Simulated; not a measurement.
input.yaml

```yaml
crystal:
  lattice:
    - [2.4236767716, 0.0, 0.0]
    - [-1.2118383858, 2.0989656548, 0.0]
    - [0.0, 0.0, 3.9051864993]
  atoms:
    - { symbol: Co, position: [0.3333333333, 0.6666666667, 0.25] }
    - { symbol: Co, position: [0.6666666667, 0.3333333333, 0.75] }
hamiltonian:
  xc: pbesol
  pseudopotentials:
    kind: paw_fr
    paw:
      Co: "pseudopotentials/Co.paw"
basis:
  ecutwfc: 420
  fft_grid_basis: typed
kpoints:
  mp_grid: { grid: [15, 15, 8], shift: [0, 0, 0] }
magnetization:
  noncollinear: true
  spin_orbit: true
scf:
  occupations: { method: fermi_dirac, width: 0.1 }
```

Output

```
Warning: the record states the generating functional pbe (its physics header spells it `PBE`), which answers neither for hamiltonian.xc's functional nor for the pbesol family's — results may be inconsistent (PPs are generated against a specific XC)
Engine: dft, x86_64-unknown-linux-gnu
Pseudopotentials: kind: paw_fr
Pseudopotential: Co, paw_fr, valence charge 17, recommended cutoff 420 eV (normal) 
Functional definition: PBEsol
  exchange = pbesol_x
  correlation = pbesol_c
non-collinear run that drives no moment, with spin-orbit: no starting moment large enough to seed its density (crystal.atoms[].spin), no starting occupations that ask for one, no magnetisation constraint and no magnetic field, so the semilocal B_xc is pinned to zero
Crystal: 2 atoms, lattice volume = 19.867 Å³
Basis set: ecut = 420 eV, 391 PW (Γ)
Bands: 42, of which v1, the nominal top of the filled ones, is band 34 counted from 1 (33 counted from 0)
Symmetry: 24 space group operations + 24 with time reversal
Magnetic group: BNS 194.264 (UNI 1494), of the structure as read, at distance tolerance 2.7e-5 Å
k-points: 135 of 1800
Projection manifold: j_resolved (fully-relativistic pseudo-atomic orbitals)
Non-local potential: Co, projectors of the file, l = 0: 3, l = 1: 4, l = 2: 6, l = 3: 2
PAW form: soft (Blöchl's): semilocal exchange-correlation on the pseudo side does not see the compensation charge
PAW frozen core: Co, regenerated for the run's functional, and the local potential with it (the file was generated under x = pbe(κ = 0.804, μ = 0.2195149727645171), c = pbe(β = 0.06672455060314922))
PAW one-centre angular grid: Co, 590 points (default); XC on 64 Gauss nodes
Initial density: superposition of atomic densities (chi_scale 0.1, normalization cell)
Initial wavefunctions: pseudopotential atomic-orbital guess
Functional: x = pbesol(κ = 0.804, μ = 0.12345679012345678), c = pbesol(β = 0.046)
SCF iter   1: F=—  HF=-10186.444592 eV  |F-HF|=—  |Δ(HF+E_count)|=         —  Δρ=9.68e-2  dr2=9.80e-1  dr2_m=0.00e0 (ungated)  ethr=3.10e-3  |M|=0.00e0 ∫|m|=0.00e0 μB  |m|>n=0.0e0 m-floor=0.0e0 τ_xc=0.0e0  β_m=0.30  ⟨swp⟩=7.9  Hψ=13925  notcnv=0  defer=8
SCF iter   2: F=—  HF=-10186.254124 eV  |F-HF|=—  |Δ(HF+E_count)|=   1.90e-1  Δρ=3.17e-2  dr2=1.23e-1  dr2_m=0.00e0 (ungated)  ethr=2.88e-3  |M|=0.00e0 ∫|m|=0.00e0 μB  |m|>n=0.0e0 m-floor=0.0e0 τ_xc=0.0e0  β_m=0.37  ⟨swp⟩=2.4  Hψ=4205  notcnv=0  defer=36
SCF iter   3: F=—  HF=-10186.211865 eV  |F-HF|=—  |Δ(HF+E_count)|=   4.23e-2  Δρ=6.37e-3  dr2=4.75e-3  dr2_m=0.00e0 (ungated)  ethr=3.62e-4  |M|=0.00e0 ∫|m|=0.00e0 μB  |m|>n=0.0e0 m-floor=0.0e0 τ_xc=0.0e0  β_m=0.55  ⟨swp⟩=2.1  Hψ=4345  notcnv=0  defer=36
SCF iter   4: F=—  HF=-10186.214162 eV  |F-HF|=—  |Δ(HF+E_count)|=   2.30e-3  Δρ=6.54e-3  dr2=4.13e-3  dr2_m=0.00e0 (ungated)  ethr=1.40e-5  |M|=0.00e0 ∫|m|=0.00e0 μB  |m|>n=0.0e0 m-floor=0.0e0 τ_xc=0.0e0  β_m=0.77  ⟨swp⟩=2.0  Hψ=5723  notcnv=0  defer=36
SCF iter   5: F=—  HF=-10186.215898 eV  |F-HF|=—  |Δ(HF+E_count)|=   1.74e-3  Δρ=8.48e-4  dr2=3.93e-5  dr2_m=0.00e0 (ungated)  ethr=1.22e-5  |M|=0.00e0 ∫|m|=0.00e0 μB  |m|>n=0.0e0 m-floor=0.0e0 τ_xc=0.0e0  β_m=0.74  ⟨swp⟩=2.0  Hψ=5389  notcnv=0  defer=36
SCF iter   6: F=—  HF=-10186.215885 eV  |F-HF|=—  |Δ(HF+E_count)|=   1.39e-5  Δρ=4.41e-4  dr2=1.21e-5  dr2_m=0.00e0 (ungated)  ethr=1.16e-7  |M|=0.00e0 ∫|m|=0.00e0 μB  |m|>n=0.0e0 m-floor=0.0e0 τ_xc=0.0e0  β_m=0.62  ⟨swp⟩=2.4  Hψ=5134  notcnv=0  defer=36
SCF iter   7: F=—  HF=-10186.215881 eV  |F-HF|=—  |Δ(HF+E_count)|=   3.60e-6  Δρ=6.96e-5  dr2=5.38e-7  dr2_m=0.00e0 (ungated)  ethr=3.57e-8  |M|=0.00e0 ∫|m|=0.00e0 μB  |m|>n=0.0e0 m-floor=0.0e0 τ_xc=0.0e0  β_m=0.72  ⟨swp⟩=1.5  Hψ=3315  notcnv=0  defer=36
SCF iter   8: F=-10186.215881 eV  HF=-10186.215881 eV  |F-HF|=2.51e-9  |Δ(HF+E_count)|=   4.93e-8  Δρ=7.88e-6  dr2=3.98e-9  dr2_m=0.00e0 (ungated)  ethr=2.94e-10  |M|=0.00e0 ∫|m|=0.00e0 μB  |m|>n=0.0e0 m-floor=0.0e0 τ_xc=0.0e0  ⟨swp⟩=3.0  Hψ=7785  notcnv=0
SCF 1 converged in 8 iterations: F = -10186.215881 eV  dr2 = 3.98e-9
SCF converged after 8 iterations
Magnetization: |M| = 0.0000 μB,  M = (+0.0000, +0.0000, +0.0000) μB
Absolute magnetization: 0.0000 μB (∫|m|)
  site 0: m = (+0.0000, +0.0000, +0.0000) μB, |m| = 0.0000 μB  (R = 0.99 Å)
  site 1: m = (+0.0000, +0.0000, +0.0000) μB, |m| = 0.0000 μB  (R = 0.99 Å)
Free energy (F): -10186.215881 eV
Harris-Foulkes:  -10186.215881 eV  (|F-HF|=2.51e-9)
Internal energy: -10186.050774 eV  (E = F + TS)
E sigma→0 (E₀):  -10186.133328 eV
Entropy (-TS):   -0.165106 eV (-82.553 meV/atom)
Fermi energy:    20.587867 eV
--- Per-component energies (eV) ---
  E_band       = -426.696975
  E_kinetic    = 913.739094
  E_local      = -5406.847263  (includes V_loc(G=0)·N_el)
  E_nonlocal   = 908.028810
  E_hartree    = 2271.129378
  E_xc         = -317.709829
  E_vxc        = -411.984427  (∫ρ·V_xc dr)
  E_paw        = -2963.702914  (= ΣΔE_a)
  E_vpaw       = -971.886735  (= ΣTr[D̂ρ^β])
  E_aug_tail   = 0.000164  (compensation charges beyond the density's cutoff)
  E_ewald      = -5591.067053
  E_core_change = 0.378837  (= ΣΔE_core)
  E_smearing   = -0.165106  (= −TS)
  E_closure    = 0.000000  (closes the sum)
  Σ components = -10186.215881   (vs F -10186.215881, Δ=0.00e0)
```

The run behind this (2 atoms in its input) needed 25 s (wall time) on one thread (processor not recorded). The program was a development build.
